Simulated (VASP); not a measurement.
# NaCl (P6_3/mmc) in VASP: density of states with PBE

Aim: the density of states of NaCl with PBE.

All numbers are computed with VASP 6.6.1; they aren't measurements. Logs are shortened: lines on timing, memory, paths and dates and some standing lists are left out, and cuts for length are marked.

## (1) Starting point

The structure is hexagonal, space group P6_3/mmc (No. 194). Conventional cell: a = 4.785 Å, b = 4.785 Å, c = 5.656 Å, α = 90.00°, β = 90.00°, γ = 120.00°. Na (site symmetry -6m2) has 5 Cl at 2.76 to 2.83 Å as nearest neighbours. Around Cl (site symmetry -6m2) lie 5 Na at 2.76 to 2.83 Å.

The cell was built by a generator and needn't be a form met in nature.

## (2) Density of states, PBE

File POSCAR:

```
NaCl
1.0
    4.7850375441      0.0000000000      0.0000000000
   -2.3925187720      4.1439640712      0.0000000000
    0.0000000000      0.0000000000      5.6564990594
Na Cl
2 2
Direct
    0.3333333333      0.6666666667      0.9375150045
    0.6666666667      0.3333333333      0.4375150045
    0.3333333333      0.6666666667      0.4374849955
    0.6666666667      0.3333333333      0.9374849955
```

File INCAR.step1:

```
SYSTEM = NaCl
  PREC = Accurate
  ENCUT = 520
  EDIFF = 1E-6
  ISMEAR = 0
  SIGMA = 0.02
  LREAL = .False.
  LASPH = .True.
  NELM = 100
  ALGO = Normal
  ISIF = 2
  LWAVE = .False.
  LCHARG = .True.
  GGA = PE
  NBANDS = 22
```

File KPOINTS.step1:

```
Automatic mesh
0
Gamma
  6 6 4
  0 0 0
```

File INCAR.step2:

```
SYSTEM = NaCl
  PREC = Accurate
  ENCUT = 520
  EDIFF = 1E-6
  ISMEAR = -5
  SIGMA = 0.02
  LREAL = .False.
  LASPH = .True.
  NELM = 100
  ALGO = Normal
  ISIF = 2
  LWAVE = .False.
  LCHARG = .False.
  GGA = PE
  LORBIT = 11
  NBANDS = 22
  NEDOS = 1001
  ICHARG = 11
```

File KPOINTS.step2:

```
Automatic mesh
0
Gamma
  9 9 6
  0 0 0
```

Potentials or basis: VASP PAW PBE potentials, release 64 (Na_pv, Cl).

The run is started by

```bash
cat potpaw_PBE.64/Na_pv/POTCAR potpaw_PBE.64/Cl/POTCAR > POTCAR
cp INCAR.step1 INCAR
cp KPOINTS.step1 KPOINTS
mpirun -np 1 vasp_std > vasp.out
cp INCAR.step2 INCAR
cp KPOINTS.step2 KPOINTS
mpirun -np 1 vasp_std > vasp.out
```

OUTCAR:

```text
SYSTEM = NaCl
   PREC = Accurate
   ENCUT = 520
   EDIFF = 1E-6
   ISMEAR = -5
   LREAL = .False.
   LASPH = .True.
   NELM = 100
   ISIF = 2
   GGA = PE
   LORBIT = 11
   ICHARG = 11

 ion  position               nearest neighbor table
   1  0.333  0.667  0.938-
   2  0.667  0.333  0.438-
   3  0.333  0.667  0.437-
   4  0.667  0.333  0.937-

  LATTYP: Found a hexagonal cell.
 ALAT       =     4.7850375441
 C/A-ratio  =     1.1821221897

  Lattice vectors:

 A1 = (   4.7850375441,   0.0000000000,   0.0000000000)
 A2 = (  -2.3925187720,   4.1439640712,   0.0000000000)
 A3 = (   0.0000000000,   0.0000000000,   5.6564990594)

Analysis of symmetry for initial positions (statically):
=====================================================================
 Subroutine PRICEL returns:
 Original cell was already a primitive cell.

 Routine SETGRP: Setting up the symmetry group for a
 hexagonal supercell.

 Subroutine GETGRP returns: Found 12 space group operations
 (whereof  6 operations were pure point group operations)
 out of a pool of 24 trial point group operations.

The static configuration has the point symmetry C_3v.
 The point group associated with its full space group is C_6v.

Analysis of symmetry for dynamics (positions and initial velocities):
=====================================================================
 Subroutine PRICEL returns:
 Original cell was already a primitive cell.

 Routine SETGRP: Setting up the symmetry group for a
 hexagonal supercell.

 Subroutine GETGRP returns: Found 12 space group operations
 (whereof  6 operations were pure point group operations)
 out of a pool of 24 trial point group operations.

The dynamic configuration has the point symmetry C_3v.
 The point group associated with its full space group is C_6v.

 Subroutine INISYM returns: Found 12 space group operations
 (whereof  6 operations are pure point group operations),
 and found     1 'primitive' translations

----------------------------------------------------------------------------------------

                                     Primitive cell

  volume of cell :     112.1629

  direct lattice vectors                    reciprocal lattice vectors
     4.785037544  0.000000000  0.000000000     0.208984776  0.120657417  0.000000000
    -2.392518772  4.143964071  0.000000000     0.000000000  0.241314834  0.000000000
     0.000000000  0.000000000  5.656499059     0.000000000  0.000000000  0.176787796

[... 98 lines left out ...]
   TEBEG  =    0.0;   TEEND  =   0.0 temperature during run
   PSTRESS=    0.0 pullay stress
   NELECT =      28.0000    total number of electrons
   NUPDOWN=      -1.0000    fix difference up-down
   EMIN   =  10.00;   EMAX   =-10.00  energy-range for DOS
   EFERMI =   0.00;   METHOD = LEGACY
   ISMEAR =    -5;   SIGMA  =   0.02  broadening in eV -4-tet -1-fermi 0-gaus
   EFERMI_NEDOS =   21; number of points for ismear=-14 and -15
   IALGO  =     38    algorithm
   IMIX   =      4    mixing-type and parameters
     AMIX     =   0.40;   BMIX     =  1.00
     AMIX_MAG =   1.60;   BMIX_MAG =  1.00
  volume/ion in A,a.u.               =      28.04       189.23
  Fermi-wavevector in a.u.,A,eV,Ry     =   1.030808  1.947945 14.457079  1.062565
  Thomas-Fermi vector in A             =   2.164925
   LORBIT       =     11    0 simple, 1 ext, 2 COOP (PROOUT), +10 PAW based schemes
   GGA     = PE    functional components
   LHFCALC =     F    Hartree Fock is set to
   AEXX    =    0.0000 exact exchange contribution
   IVDW    =     0    specifies the selected vdW correction
   LEPSILON=     F    determine dielectric tensor
   LRPA    =     F    only Hartree local field effects (RPA)
 non-spin polarized calculation
 Fermi weights with tetrahedron method with Bloechl corrections
  energy-cutoff  :      520.00
  volume of cell :      112.16
 maximum number of plane-waves:      3039
 NGX is ok and might be reduce to    36

 number of electron      28.0000006 magnetization

 Free energy of the ion-electron system (eV)
  ---------------------------------------------------
  ext. energy  EPLUGINS =         0.00000000
  ---------------------------------------------------
  free energy    TOTEN  =       -13.43150930 eV

  energy without entropy =      -13.43150930  energy(sigma->0) =      -13.43150930

 E-fermi :  -1.8673     XC(G=0):  -7.0557

 val. band max:       -1.8832261633   @ k =   0.0000   0.0000   0.0000
 cond. band min:       2.8551171025   @ k =   0.0000   0.0000   0.0000
 fundamental gap:      4.7383432659
 Fermi energy:        -1.8673213860

 k-point     1 :       0.0000    0.0000    0.0000
  band No.  band energies     occupation
      1     -22.8284      2.00000
      2     -22.8284      2.00000
      3     -22.8265      2.00000
      4     -22.8218      2.00000
      5     -22.8218      2.00000
      6     -22.8096      2.00000
[... 589 lines left out ...]
     21       9.2625      0.00000
     22       9.8149      0.00000

 [... further k-points ...]

------------------------ aborting loop because EDIFF is reached ----------------------------------------

  FORCE on cell =-STRESS in cart. coord.  units (eV):
  Direction    XX          YY          ZZ          XY          YZ          ZX
  --------------------------------------------------------------------------------------
  -------------------------------------------------------------------------------------
  Total       -0.0356901     -0.0356901     -0.0244639     -0.0000000      0.0000000      0.0000000
  in kB       -0.5098116     -0.5098116     -0.3494522     -0.0000000      0.0000000      0.0000000
  external PRESSURE =      -0.4563585 kB  Pullay stress =       0.0000000 kB

 VOLUME and BASIS-vectors are now :
 -----------------------------------------------------------------------------
  energy-cutoff  :      520.00
  volume of cell :      112.16
      direct lattice vectors                 reciprocal lattice vectors
     4.785037544  0.000000000  0.000000000     0.208984776  0.120657417  0.000000000
    -2.392518772  4.143964071  0.000000000     0.000000000  0.241314834  0.000000000
     0.000000000  0.000000000  5.656499059     0.000000000  0.000000000  0.176787796

 POSITION                                       TOTAL-FORCE (eV/Angst)
 -----------------------------------------------------------------------------------
     -0.00000      2.76264      5.30305         0.000000     -0.000000     -0.000479
      2.39252      1.38132      2.47480        -0.000000      0.000000     -0.000479
     -0.00000      2.76264      2.47463         0.000000     -0.000000      0.000479
      2.39252      1.38132      5.30288        -0.000000      0.000000      0.000479
 -----------------------------------------------------------------------------------
    total drift:                               -0.000000      0.000000     -0.000497

  FREE ENERGIE OF THE ION-ELECTRON SYSTEM (eV)
  ---------------------------------------------------
  free  energy   TOTEN  =       -13.4315093048 eV

  energy  without entropy=      -13.4315093048  energy(sigma->0) =      -13.43150930

 total charge

# of ion       s       p       d       tot
------------------------------------------
    1        0.043   5.977   0.000   6.020
    2        0.043   5.977   0.000   6.020
    3        1.587   3.580   0.000   5.167
    4        1.587   3.580   0.000   5.167
--------------------------------------------------
tot          3.260  19.114   0.000  22.374
```

OUTCAR.step1:

```text
SYSTEM = NaCl
   PREC = Accurate
   ENCUT = 520
   EDIFF = 1E-6
   ISMEAR = 0
   LREAL = .False.
   LASPH = .True.
   NELM = 100
[... 751 lines left out ...]
      2.39252      1.38132      2.47480        -0.000000     -0.000000     -0.000481
     -0.00000      2.76264      2.47463        -0.000000     -0.000000      0.000481
      2.39252      1.38132      5.30288        -0.000000     -0.000000      0.000481
 -----------------------------------------------------------------------------------
    total drift:                               -0.000000      0.000000     -0.000516

  FREE ENERGIE OF THE ION-ELECTRON SYSTEM (eV)
  ---------------------------------------------------
  free  energy   TOTEN  =       -13.4315069057 eV

  energy  without entropy=      -13.4315069057  energy(sigma->0) =      -13.43150691
```

OSZICAR.step1:

```text
N       E                     dE             d eps       ncg     rms          rms(c)
DAV:   1     0.264907927009E+03    0.26491E+03   -0.13709E+04   924   0.125E+03
DAV:   2     0.147833817121E+02   -0.25012E+03   -0.23838E+03  1030   0.330E+02
DAV:   3    -0.131478565824E+02   -0.27931E+02   -0.27724E+02  1152   0.114E+02
DAV:   4    -0.139649467992E+02   -0.81709E+00   -0.81610E+00  1078   0.220E+01
DAV:   5    -0.139880474368E+02   -0.23101E-01   -0.23098E-01  1258   0.353E+00    0.321E+00
DAV:   6    -0.134425514597E+02    0.54550E+00   -0.10214E+00  1088   0.453E+00    0.237E+00
DAV:   7    -0.134036029526E+02    0.38949E-01   -0.21982E-01  1098   0.212E+00    0.164E+00
DAV:   8    -0.134287863310E+02   -0.25183E-01   -0.24515E-02   948   0.108E+00    0.376E-01
DAV:   9    -0.134291315861E+02   -0.34526E-03   -0.77192E-04  1214   0.179E-01    0.183E-01
DAV:  10    -0.134314805860E+02   -0.23490E-02   -0.24107E-03   948   0.253E-01    0.578E-02
DAV:  11    -0.134314854254E+02   -0.48394E-05   -0.24417E-05  1142   0.467E-02    0.171E-02
DAV:  12    -0.134315056708E+02   -0.20245E-04   -0.28633E-05   966   0.435E-02    0.130E-02
DAV:  13    -0.134315071772E+02   -0.15064E-05   -0.35204E-06   944   0.175E-02    0.361E-03
DAV:  14    -0.134315069057E+02    0.27153E-06   -0.24283E-07   846   0.365E-03
   1 F= -.13431507E+02 E0= -.13431507E+02  d E =-.433699E-20
```

Run time: 35 s. Hardware: 1 thread of Intel Xeon 6975P-C (Granite Rapids), shared host; peak memory 0.25 GiB.

Results:

* Valence electrons inside the program's atomic spheres: Na 6.02; Cl 5.17

Levels at points of the mesh, in eV from the valence-band top:
```tsv
k point	band 10	band 11	band 12	band 13	band 14	band 15	band 16	band 17	band 18	band 19
(0.00, 0.00, 0.00)	-0.73	-0.73	-0.30	-0.30	0.00	4.74	7.54	9.71	9.71	10.64
(0.00, 0.00, 0.50)	-0.90	-0.52	-0.52	-0.52	-0.52	6.49	6.49	9.62	9.62	9.62
```

States per cell in windows of 1 eV (zero at the valence-band top; states under -8 eV left out):
```tsv
from (eV)	total	Cl3_p	Cl4_p	Na1_s	Na2_s	Cl3_s	Cl4_s
-8.0	0.00	0.00	0.00	0.00	0.00	0.00	0.00
-7.0	0.00	0.00	0.00	0.00	0.00	0.00	0.00
-6.0	0.00	0.00	0.00	0.00	0.00	0.00	0.00
-5.0	0.00	0.00	0.00	0.00	0.00	0.00	0.00
-4.0	0.00	0.00	0.00	0.00	0.00	0.00	0.00
-3.0	0.00	0.00	0.00	0.00	0.00	0.00	0.00
-2.0	3.49	0.94	0.94	0.03	0.03	0.00	0.00
-1.0	8.64	2.68	2.68	0.01	0.01	0.00	0.00
0.0	0.00	0.00	0.00	0.00	0.00	0.00	0.00
1.0	0.00	0.00	0.00	0.00	0.00	0.00	0.00
2.0	0.00	0.00	0.00	0.00	0.00	0.00	0.00
3.0	0.00	0.00	0.00	0.00	0.00	0.00	0.00
4.0	0.01	0.00	0.00	0.00	0.00	0.00	0.00
5.0	0.30	0.01	0.01	0.01	0.01	0.01	0.01
6.0	0.90	0.04	0.04	0.03	0.03	0.03	0.03
7.0	2.42	0.08	0.08	0.07	0.07	0.04	0.04
```
